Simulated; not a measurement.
## Two states of EuS

```
Eu S
1.0
     0.00000    5.65346    5.65346
     2.82673    0.00000    2.82673
     2.82673    2.82673    0.00000
Eu S
2 2
Direct
  0.25000 0.50000 0.50000
  0.75000 0.50000 0.50000
  0.00000 0.00000 0.00000
  0.50000 0.00000 0.00000
```

Level: r2SCAN; 500 eV; 3×6×6 Γ-centred mesh; gaussian occupations (width 0.0108 eV); the program, fixed geometry.

State A: Eu1 up, Eu2 up (collinear spin). State B: Eu1 up, Eu2 down (collinear spin).

Task: Compare the two self-consistent states.

Result: State A is lower by 18.1 meV an atom at zero smearing.

```tsv
state	free energy (meV/atom)	largest moment in a small sphere (μB)	net moment (μB/cell)	gap on mesh (eV)	pressure (GPa)	largest force (eV/Å)
A	0.0	6.72	13.94	metal	8.0	0.00
B	18.1	6.67	0.00	metal	7.9	0.00
```

Origin: a known structure type with other elements, at an estimated volume, so it need not be a known compound. Caveats: semilocal functionals often miss the gap of such magnets; the k mesh is coarse if the cell is a metal; f shells without a U or exact exchange are poorly placed.

Of two timed runs behind this (inputs of 4 atoms), the shorter took 2.7 min of wall time and the longer 2.9 min, on 2 threads (processor not recorded). The program was a development build.
